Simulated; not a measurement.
The elements of this relaxed trial crystal are hidden behind letters.

```
lattice vectors (Å)
   3.0489    0.0000    0.0000
   0.0000    3.0489    0.0000
   0.0000    0.0000    8.8660
fractional positions
X 0.5000 0.0000 0.1199
X 0.0000 0.5000 0.8801
X 0.0000 0.5000 0.3768
X 0.5000 0.0000 0.6232
Z 0.5000 0.0000 0.8802
Z 0.0000 0.5000 0.1198
```

These are results of DFT PBE, scalar-relativistic, plane waves, PAW, not measurements. Settings of the last relaxation (6-atom cell): 420 eV, 10×10×4 k points, Gaussian smearing of 0.10 eV, no spin polarisation.

* Space group: P4/nmm (No. 129)
* Conventional cell: a = 3.049 Å, c = 8.866 Å
* Volume per atom: 13.74 Å³
* Density: 2.60 g/cm³
* Energy over the elements: −1.60 eV/atom
* Gap on the 10×10×4 mesh of the 6-atom cell: 0 eV (a metal)

Energies are uncorrected and count from the elements' standard states at the same level.

**Question.** X is an s-block element of period 3 and Z is a p-block element of period 2. Which elements are they?

**Answer.** X = Mg, Z = O, so the formula is Mg2O. Density times volume gives a mean mass of 2.60 × 13.74/1.6605 = 21.5 u per atom, and this set has 21.5 u. Among the elements that the hints allow, noble gases aside, only these give it. Mg on its first site has 5 O at 2.13–2.16 Å and 12 Mg at 3.03–3.14 Å; Mg on its second site has 1 O at 2.28 Å and 12 Mg at 3.05–3.14 Å; around O lie 6 Mg at 2.13–2.28 Å.

Symmetry constrained the relaxation, so the result can be a saddle point. Another cell of the same search, in P-3m1, lies 49 meV/atom lower, so this cell isn't the stable form at this level.

Wall-clock times with 6 atoms in the input, where recorded: PBE single point (2 runs), 21 s each; PBE cell relaxation (3 runs), 20 s to 1.9 min each. They ran on one thread of Intel Xeon at 2.5 GHz (Skylake/Cascade Lake). Launch command: `dft run input.yaml --threads 1 --pin off --max-ram 2560MiB --backend cpu --events-out ev --progress --plain --runs-dir out`. This isn't a like-for-like benchmark. The hosts were shared, so the times are rough. The program was a development build.
